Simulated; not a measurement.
Method: DFT PBE, scalar-relativistic, plane waves, PAW. All cells share a 420 eV cutoff and Γ-centred k meshes spaced about 0.3 Å⁻¹ or finer (0.25 for metals, 2π included). No spin polarisation in the final relaxations.

Each of these unrelaxed guesses is relaxed in cell and atoms within its symmetry. A guess keeps its type if space group and coordination stay and the shape of the cell changes little (axis ratios within about 15 %, angles within 6°); the volume may change.

1. Si6Ru

Space group Fmm2 (No. 42). a = 7.663 Å, b = 7.697 Å, c = 8.140 Å, α = 90.00°, β = 90.00°, γ = 90.00°
```tsv
atom	site	symmetry	x	y	z
Si	16e	1	0.1121	0.1611	0.8362
Si	8d	.m.	0.6752	0.0000	0.9146
Ru	4a	mm2	0.5000	0.0000	0.6634
```

2. Al4Sn3

Space group Cmmm (No. 65). a = 7.603 Å, b = 10.325 Å, c = 3.629 Å, α = 90.00°, β = 90.00°, γ = 90.00°
```
atom  site  symmetry       x       y       z
  Al    4j       m2m  0.5000  0.7641  0.5000
  Al    4g       2mm  0.7425  0.0000  0.0000
  Sn    4e     ..2/m  0.2500  0.2500  0.0000
  Sn    2d       mmm  0.0000  0.0000  0.5000
```

3. Sc4BP3

Space group R-3m:H (No. 166). a = 3.630 Å, b = 3.630 Å, c = 35.500 Å, α = 90.00°, β = 90.00°, γ = 120.00°
```tsv
atom	site	symmetry	x	y	z
Sc	6c	3m	0.6667	0.3333	0.7083
Sc	6c	3m	0.3333	0.6667	0.7917
B	3a	-3m	0.0000	0.0000	0.0000
P	6c	3m	0.0000	0.0000	0.7500
P	3b	-3m	0.6667	0.3333	0.8333
```

4. Al4Sn3

Space group I4/mmm (No. 139). a = 5.140 Å, b = 5.140 Å, c = 10.223 Å, α = 90.00°, β = 90.00°, γ = 90.00°
```json
{"atom": "Al", "site": "4c", "symmetry": "mmm.", "x": "0.5000", "y": "0.0000", "z": "0.0000"}
{"atom": "Al", "site": "4e", "symmetry": "4mm", "x": "0.0000", "y": "0.0000", "z": "0.2506"}
{"atom": "Sn", "site": "4d", "symmetry": "-4m2", "x": "0.5000", "y": "0.0000", "z": "0.2500"}
{"atom": "Sn", "site": "2b", "symmetry": "4/mmm", "x": "0.5000", "y": "0.5000", "z": "0.0000"}
```

**Question.** Which keep their type?

**Answer.** Guess 3 keeps its type.

```
guess  kept  start group  end group  V start (Å³/atom)  V end  b/a and c/a, end over start  nearest neighbours start  nearest neighbours end
    1    no         Fmm2       Fmm2               17.1   14.9                   1.44, 0.71              Ru 2, Si 1/3              Ru 6, Si 7
    2    no         Cmmm       Cmmm               20.4   23.0                   1.26, 1.19              Al 4/5, Sn 6            Al 9, Sn 4/6
    3   yes         R-3m       R-3m               16.9   17.8                   1.00, 1.02            B 6, P 6, Sc 6          B 6, P 6, Sc 6
    4    no       I4/mmm     I4/mmm               19.3   23.4                   1.00, 1.06              Al 4/5, Sn 6          Al 8/9, Sn 4/6
```

Neighbours count within 15 % of an atom's shortest distance; end groups are read at 0.02 Å (0.05 Å in metals).

Cells relaxed within their symmetry can be saddle points.

In counts of neighbours, a slash parts the counts of unlike sites.

Time and hardware: 8 of the runs behind this (PBE cell relaxation; inputs of 7 to 8 atoms) took 26 s to 5.3 min of wall time each (median 83 s), on one thread of AMD EPYC 7R43 (Zen 3) or Arm Neoverse V2. Launch command: `dft run input.yaml --threads 1 --pin off --max-ram 2560MiB --backend cpu --events-out ev --progress --plain --runs-dir out`. The hosts were shared, so the times are rough. The program was a development build.
